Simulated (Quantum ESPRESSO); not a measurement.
Runs of Quantum ESPRESSO 7.5 on Ni2C. The cell holds a slab with vacuum, 6 atoms: a = 2.492 Å, b = 2.492 Å, c = 21.052 Å, α = 90.00°, β = 90.00°, γ = 120.00°. The cell was built by a generator and needn't be a form met in nature.

```csv
level,gap on the mesh (eV),moment (μB),largest force (eV/Å)
PBE+D3(BJ),none,2.67,1.11
vdW-DF-cx,none,2.63,1.12
rev-vdW-DF2,none,(a),1.17
PBE,none,2.67,(b)
```

Alike in all rows: task single point; potentials or basis SSSP 1.3 efficiency PBE; spin collinear, ferromagnetic start; cell as given; k mesh 10 × 10 × 1; cutoff (eV) 748; smearing cold 0.15 eV.

**Question.** Fill in the values left out.

**Answer.** (a) 0.63; (b) 1.05.

Caveats: the potentials were made for another functional, which shifts forces and pressure (some runs).

A gap of «none» marks a metal or a gap under the smearing width.

Cost: 4 timed runs behind this (inputs of 6 atoms) needed 14 to 39 min of wall time each, on one thread of Intel Xeon Platinum 8259CL (Skylake/Cascade Lake) or Intel Xeon Platinum 8375C (Ice Lake). The hosts were shared with other jobs, which can slow a run.
